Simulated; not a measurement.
Level of theory: DFT PBE, scalar-relativistic, plane waves, PAW. Settings: cutoff 420 eV, Γ-centred meshes spaced at most about 0.3 Å⁻¹ (2π included), Gaussian smearing. No spin polarisation.

Each guess is relaxed in cell and atoms at zero pressure, on a coarse mesh first where it starts far from rest and then on a converged one. The steps can't lower the symmetry of the start, but it can rise. Energies are static (0 K, no zero-point motion).

Two unrelaxed guesses for La3YO6:

A.

```cif
data_structure
_symmetry_space_group_name_H-M 'P1'
_symmetry_Int_Tables_number 1
_cell_length_a 3.9880
_cell_length_b 6.2103
_cell_length_c 6.9073
_cell_angle_alpha 90.000
_cell_angle_beta 90.000
_cell_angle_gamma 90.000
_cell_volume 171.07
loop_
_atom_site_label
_atom_site_type_symbol
_atom_site_symmetry_multiplicity
_atom_site_Wyckoff_symbol
_atom_site_fract_x
_atom_site_fract_y
_atom_site_fract_z
_atom_site_occupancy
La1 La 1 a 0.00000 0.75000 0.66667 1
La2 La 1 a 0.50000 0.75000 0.16667 1
La3 La 1 a 0.00000 0.25000 0.33333 1
Y1 Y 1 a 0.50000 0.25000 0.83333 1
O1 O 1 a 0.87500 0.00000 0.87500 1
O2 O 1 a 0.37500 0.00000 0.37500 1
O3 O 1 a 0.25000 0.00000 0.00000 1
O4 O 1 a 0.75000 0.00000 0.50000 1
O5 O 1 a 0.37500 0.00000 0.62500 1
O6 O 1 a 0.87500 0.00000 0.12500 1
```

B.

```cif
data_structure
_symmetry_space_group_name_H-M 'P3'
_symmetry_Int_Tables_number 143
_cell_length_a 3.9880
_cell_length_b 3.9880
_cell_length_c 12.4205
_cell_angle_alpha 90.000
_cell_angle_beta 90.000
_cell_angle_gamma 120.000
_cell_volume 171.07
loop_
_atom_site_label
_atom_site_type_symbol
_atom_site_symmetry_multiplicity
_atom_site_Wyckoff_symbol
_atom_site_fract_x
_atom_site_fract_y
_atom_site_fract_z
_atom_site_occupancy
La1 La 1 b 0.33333 0.66667 0.12500 1
La2 La 1 c 0.66667 0.33333 0.37500 1
La3 La 1 c 0.66667 0.33333 0.87500 1
Y1 Y 1 b 0.33333 0.66667 0.62500 1
O1 O 3 d 0.25000 0.25000 0.00000 1
O2 O 3 d 0.25000 0.25000 0.50000 1
```

Question: Do they relax into the same structure? If not, which is lower?

Answer: No. A ends lower, by 141 meV/atom. A: P1 at 17.1 Å³/atom → P1 at 18.3 Å³/atom; B: P3 at 17.1 Å³/atom → P-6m2 at 22.0 Å³/atom. Counting O atoms around La and Y (those within 1.25 times the shortest such distance or 1.15 times the sum of covalent radii, 1.27 where that leaves under three; a plus sign parts nearer from farther groups; a slash parts the counts of unlike sites), the end of A has La 5+1/6, Y 6 and the end of B has La 6, Y 6. End of A. Conventional cell: a = 4.363 Å, b = 4.521 Å, c = 9.466 Å, α = 82.9°, β = 80.5°, γ = 88.6°. La on its first site is surrounded by 5 O at 2.36–2.54 Å, 1 O at 2.72 Å, 1 O at 3.21 Å, 4 Y at 3.42–3.79 Å and 2 La at 3.69 Å; Y has 5 O at 2.22–2.31 Å, 1 O at 2.52 Å and 6 La at 3.42–3.79 Å; O on its first site has 2 Y at 2.27–2.31 Å, 1 La at 2.41 Å, 1 La at 2.72 Å and 1 O at 2.80 Å; 7 more sites not described. End of B. Conventional cell: a = 6.273 Å, c = 6.461 Å. La on its first site is surrounded by 6 O at 2.43 Å and 2 Y at 3.23 Å; Y has 6 O at 2.36 Å, 2 La at 3.23 Å and 3 La at 3.62 Å; O has 1 Y at 2.36 Å and 3 La at 2.43–2.49 Å; 2 more sites not described.

Cells without such a test can be saddle points. Shaken at random and relaxed again, the end of A came back. Neither end is the lowest form computed: that has space group P3m1 (No. 156) and lies 56 meV/atom below the better end. Some structure types and database cells were kept out of the candidates from the start, so a known form may be missing.
